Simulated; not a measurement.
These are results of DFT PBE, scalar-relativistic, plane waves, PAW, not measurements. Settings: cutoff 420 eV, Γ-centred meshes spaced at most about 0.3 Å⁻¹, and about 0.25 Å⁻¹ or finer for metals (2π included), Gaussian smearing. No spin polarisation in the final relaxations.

All energies are static (0 K, no zero-point motion).

Two relaxed structures of Si₂SnSe₂:

A.

```
CELL_PARAMETERS angstrom
4.08523 0.00000 0.00000
-2.04261 3.53791 0.00000
0.00000 0.00000 8.91690
ATOMIC_POSITIONS crystal
Si 0.33333 0.66667 0.46194
Si 0.66667 0.33333 0.53806
Sn 0.00000 0.00000 0.00000
Se 0.33333 0.66667 0.20078
Se 0.66667 0.33333 0.79922
```

B.

```
CELL_PARAMETERS angstrom
4.01045 -4.16871 0.00000
4.01045 4.16871 0.00000
0.00000 0.00000 3.80911
ATOMIC_POSITIONS crystal
Si 0.63707 0.36293 0.00000
Si 0.36293 0.63707 0.00000
Sn 0.00000 0.00000 0.00000
Se 0.28584 0.28584 0.50000
Se 0.71416 0.71416 0.50000
```

Question: Which would you expect to be lower, and how large is the difference?

Answer: A is lower, by 0.38 eV/atom. A has space group P-3m1 (No. 164), 25.8 Å³/atom and a gap of 0.12 eV on its mesh; B has space group Cmmm (No. 65), 25.5 Å³/atom and no gap. The shortest distance is 2.33 Å (Si–Se) in A and 2.29 Å (Si–Si) in B. A holds Si–Si nets (shortest 2.45 Å); B holds Si–Si pairs (shortest 2.29 Å). In A, around Si lie 1 Se at 2.33 Å and 3 Si at 2.45 Å; Sn has 6 Se at 2.96 Å; Se has 1 Si at 2.33 Å and 3 Sn at 2.96 Å. In B, Si is surrounded by 1 Si at 2.29 Å, 4 Se at 2.81 Å and 1 Sn at 3.03 Å; Sn has 4 Se at 2.98 Å and 2 Si at 3.03 Å; Se is surrounded by 4 Si at 2.81 Å and 2 Sn at 2.98 Å. Both come from invented guesses.

Kohn–Sham gaps at this level usually fall short of measured ones. Cells relaxed within their symmetry can be saddle points.

Timing: of two of the runs behind this (PBE cell relaxation; inputs of 5 atoms), the shorter took 87 s of wall time and the longer 6.2 min, on one thread of Intel Xeon Platinum 8488C (Sapphire Rapids). Launch command: `dft run input.yaml --threads 1 --pin off --max-ram 2560MiB --backend cpu --events-out ev --progress --plain --runs-dir out`. The hosts were shared, so the times are rough. The program was a development build.
